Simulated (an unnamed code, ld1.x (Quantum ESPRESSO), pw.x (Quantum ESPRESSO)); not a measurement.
**Equation-of-state test of one TM potential (Si (Z = 14))**

ld1.x (Quantum ESPRESSO) 7.5 input, shortened:

```
&input
   title='Si', zed=14., rel=1, dft='PBESOL', iswitch=3,
   config='[Ne] 3s2 3p2'
 /
 &inputp
   pseudotype=2, tm=.true., lloc=0,
   nlcc=.true., new_core_ps=.true., rcore=0.80
 /
2
3P  2  1   2.00   0.00  2.25  2.25  0.0
3S  1  0   2.00   0.00  1.35  1.35  0.0
 &test
   configts(1)='3s2 3p2'
 /
```

Crystal test: fcc Si in pw.x 7.5, no spin, 15³ k-points, Fermi–Dirac smearing 0.01 Ry, cutoffs 100/400 Ry. The reference is all-electron LAPW (unnamed code) with the same functional, mesh and smearing; V0 and B0 come from Birch–Murnaghan fits to the pressures at five volumes. Errors are pseudo minus all-electron; Δ is the rms difference of the E(V) curves that follow from these fits, minima aligned, over ±6 % about the mean V0. Mesh and smearing are coarse, so the numbers serve the comparison and aren't converged zero-temperature values; the lattice is a test structure that the element need not adopt.

All-electron: a0 = 3.832 Å (V0 = 14.07 Å³/atom), B0 = 91.1 GPa.

Q: How far does the potential miss the all-electron equation of state?

A: mean pressure error (GPa): +15.46. The pressure does not cross zero within the volumes sampled, so no fit is given. This is a poor potential for the solid. The atomic tests give no hint of an error of this size, and its cause was not traced.

| V (Å³/atom) | P all-electron (GPa) | P pseudo (GPa) |
| --- | --- | --- |
| 13.301 | 5.73 | 24.03 |
| 13.651 | 2.91 | 19.64 |
| 14.001 | 0.43 | 15.75 |
| 14.351 | -1.75 | 12.30 |
| 14.701 | -3.67 | 9.23 |

Q: At the middle volume, how do free energy and pressure move when the wave cutoff is lowered (ecutrho kept at four times it)?

A:

```
cutoff (Ry)  shift of F (meV/atom)  shift of P (GPa)
         45                  +29.8             +0.23
         60                  +25.0             -0.65
         80                   +2.7             -0.33
```

Input at the middle volume:

```
&control
  calculation='scf', prefix='x', pseudo_dir='./', outdir='./tmp', tstress=.true., disk_io='none'
/
&system
  ibrav=0, nat=1, ntyp=1, ecutwfc=100, ecutrho=400, nbnd=9,
  occupations='smearing', smearing='fd', degauss=0.01
/
&electrons
  conv_thr=1e-09, mixing_beta=0.4, electron_maxstep=70
/
ATOMIC_SPECIES
Si 1.0 Si.UPF
CELL_PARAMETERS angstrom
  0.00000000 1.91297673 1.91297673
  1.91297673 0.00000000 1.91297673
  1.91297673 1.91297673 0.00000000
ATOMIC_POSITIONS crystal
Si 0.0000 0.0000 0.0000
K_POINTS automatic
15 15 15 0 0 0
```

```bash
pw.x < Si.scf.in > Si.scf.out
```

Lines of the output:

```
Message from routine setup:
     using ibrav=0 with symmetry is DISCOURAGED, use correct ibrav instead
     lattice parameter (alat)  =       5.1124  a.u.
     unit-cell volume          =      94.4834 (a.u.)^3
     number of electrons       =         4.00
     number of Kohn-Sham states=            9
     kinetic-energy cutoff     =     100.0000  Ry
     charge density cutoff     =     400.0000  Ry
     scf convergence threshold =      1.0E-09
     Exchange-correlation= PBESOL
     number of k points=   120  Fermi-Dirac smearing, width (Ry)=  0.0100
     iteration #  1     ecut=   100.00 Ry     beta= 0.40
     total energy              =     -24.57064558 Ry
     estimated scf accuracy    <       0.00418637 Ry
     iteration #  2     ecut=   100.00 Ry     beta= 0.40
     total energy              =     -24.57005494 Ry
     estimated scf accuracy    <       0.00121049 Ry
     iteration #  3     ecut=   100.00 Ry     beta= 0.40
     total energy              =     -24.57013996 Ry
     estimated scf accuracy    <       0.00000419 Ry
     iteration #  4     ecut=   100.00 Ry     beta= 0.40
     total energy              =     -24.57014087 Ry
     estimated scf accuracy    <       0.00000004 Ry
     iteration #  5     ecut=   100.00 Ry     beta= 0.40
     total energy              =     -24.57014087 Ry
     estimated scf accuracy    <          5.7E-09 Ry
     iteration #  6     ecut=   100.00 Ry     beta= 0.40
     the Fermi energy is    11.4296 ev
!    total energy              =     -24.57014087 Ry
     estimated scf accuracy    <          2.6E-10 Ry
     smearing contrib. (-TS)   =      -0.00192725 Ry
     The total energy is F=E-TS. E is the sum of the following terms:
     one-electron contribution =       4.97266580 Ry
     hartree contribution      =       0.02722136 Ry
     xc contribution           =     -19.42180057 Ry
     ewald contribution        =     -10.14630021 Ry
     convergence has been achieved in   6 iterations
          total   stress  (Ry/bohr**3)                   (kbar)     P=      157.54
     Message from routine punch:
     Nothing written, as per user request (disk_io='none')
```

The run at the middle volume (120 k-points, 6 iterations) took about 13 s on one core of a shared host (Intel(R) Xeon(R) Platinum 8488C, 192 threads, 744 GiB, load 67).
